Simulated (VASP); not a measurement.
The system is TiO.

```
CELL_PARAMETERS angstrom
3.00943 0.00000 0.00000
-1.50472 2.60625 0.00000
0.00000 0.00000 2.93706
ATOMIC_POSITIONS crystal
Ti 0.00000 0.00000 0.00000
O 0.66667 0.33333 0.50000
```

The cell comes from a database or a generator and needn't be the stable form of this composition.

Base run:

- Program: VASP 6.6.1
- Functional: LDA
- Potentials or basis: VASP PAW LDA potentials, release 64 (Ti_sv, O)
- Cutoff: 520 eV
- k mesh: 7 × 7 × 6
- Occupations: gaussian, width 0.05 eV
- Spin: collinear spin, ferromagnetic start
- Starting moments: [1.0, 0.0] μB

Its results: band gap on the k mesh none (metal or under the smearing width); pressure -38.1 GPa; net moment 0.00 μB per cell.

Question: The run is repeated on the same cell with these changes: further incar settings from ALGO = Fast; EDIFF = 1e-06 to ALGO = Fast; EDIFF = 1e-06; NBANDS = 20; hubbard terms from none to Ti d U = 4 eV. What comes out?

Answer: Band gap on the k mesh none (metal or under the smearing width); pressure -31.0 GPa; net moment 0.00 μB per cell.

Caveats: the pressure on the cell as given is tens of GPa; semilocal functionals often make such compounds metallic where correlation or magnetic order opens a gap, which also shifts bond lengths (some runs).

Wall times with 2 atoms in the input: LDA+U single point, 23 s; LDA single point, 39 s. They ran on one MPI rank of Intel Xeon Platinum 8375C (Ice Lake). Launch command: `mpirun -np 1 vasp_std > vasp.out`. Each time covers all that its run computed. The hosts were shared, so the times are rough.
